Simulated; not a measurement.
These are results of DFT PBE, scalar-relativistic, plane waves, PAW, not measurements. All cells share a 420 eV cutoff and Γ-centred k meshes spaced at most about 0.3 Å⁻¹ (about 0.25 or finer for metals, 2π included). Spin is collinear in cells that carry moments; the others ran without spin or lost their moments.

These are static total energies at zero pressure.

Two relaxed structures of SrSc2:

A. (parallel moments up to 0.4 μB) Space group P6/mmm (No. 191), hexagonal, a = 5.674 Å, c = 3.432 Å. Sr is surrounded by 2 Sr at 3.43 Å and 12 Sc at 3.70 Å; Sc is surrounded by 5 Sc at 3.28–3.43 Å and 6 Sr at 3.70 Å.

B. (no moments) Space group I4/mmm (No. 139), tetragonal, a = 3.647 Å, c = 14.532 Å. Sr is surrounded by 4 Sr at 3.65 Å and 8 Sc at 3.76 Å; around Sc lie 4 Sc at 3.14 Å, 4 Sc at 3.65 Å and 4 Sr at 3.76 Å.

Question: Which is lower in energy, and by how much?

Answer: B is lower, by 152 meV/atom. A has space group P6/mmm (No. 191), 31.9 Å³/atom and no gap on its mesh; B has Sr and Sc ordered on fcc sites, space group I4/mmm (No. 139), 32.2 Å³/atom and no gap. Counting all near atoms (those within 1.25 times the shortest distance at each site; a plus sign parts nearer from farther groups), A has Sr 14, Sc 11 and B has Sr 12+2, Sc 4+8. Their magnetic states differ too. Even the lower one lies +0.25 eV/atom against the reference forms of the elements (uncorrected), so neither is stable at this level. Both come from invented guesses.

The magnetic state reached may not be the lowest. Cells relaxed within their symmetry can be saddle points. Some types were kept out of the candidates beforehand, so the set may lack a known form.
